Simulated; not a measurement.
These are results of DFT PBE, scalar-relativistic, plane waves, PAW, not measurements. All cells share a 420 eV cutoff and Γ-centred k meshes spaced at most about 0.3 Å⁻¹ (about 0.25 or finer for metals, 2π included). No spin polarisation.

All energies are static (0 K, no zero-point motion).

Compare these two cells of BiSe₄, each relaxed at this level.

A.

```
CELL_PARAMETERS angstrom
6.02968 0.00000 0.00000
0.00000 6.02968 0.00000
0.00000 0.00000 7.82034
ATOMIC_POSITIONS crystal
Bi 0.00000 0.00000 0.75000
Bi 0.00000 0.00000 0.25000
Se 0.14717 0.63026 0.50000
Se 0.63026 0.85283 0.50000
Se 0.14717 0.36974 0.00000
Se 0.63026 0.14717 0.00000
Se 0.85283 0.36974 0.50000
Se 0.36974 0.85283 0.00000
Se 0.85283 0.63026 0.00000
Se 0.36974 0.14717 0.50000
```

B.

```
CELL_PARAMETERS angstrom
-4.25862 4.25862 2.22870
4.25862 -4.25862 2.22870
4.25862 4.25862 -2.22870
ATOMIC_POSITIONS crystal
Bi 0.00000 0.00000 0.00000
Se 0.28624 0.19494 0.48118
Se 0.19494 0.71376 0.90870
Se 0.71376 0.80506 0.51882
Se 0.80506 0.28624 0.09130
```

**Question.** Which is lower in energy, and by how much?

**Answer.** A is lower, by 146 meV/atom. A has space group P4/mcc (No. 124), 28.4 Å³/atom and no gap on its mesh; B has space group I4/m (No. 87), 32.3 Å³/atom and no gap. Counting Se atoms around Bi (those within 1.25 times the shortest such distance or 1.15 times the sum of covalent radii, 1.27 where that leaves under three), A has Bi 8 and B has Bi 4. A holds Se–Se pairs (shortest 2.37 Å); B holds Se–Se chains (shortest 2.50 Å). The denser one is the lower, and pressure would at first widen the difference. Both come from invented guesses.

Spin–orbit coupling, which can matter for Bi, is left out. In I4/m an odd number of electrons in the primitive cell allows no gap without spin; a larger cell or a magnetic state could open one. Cells relaxed within their symmetry can be saddle points.
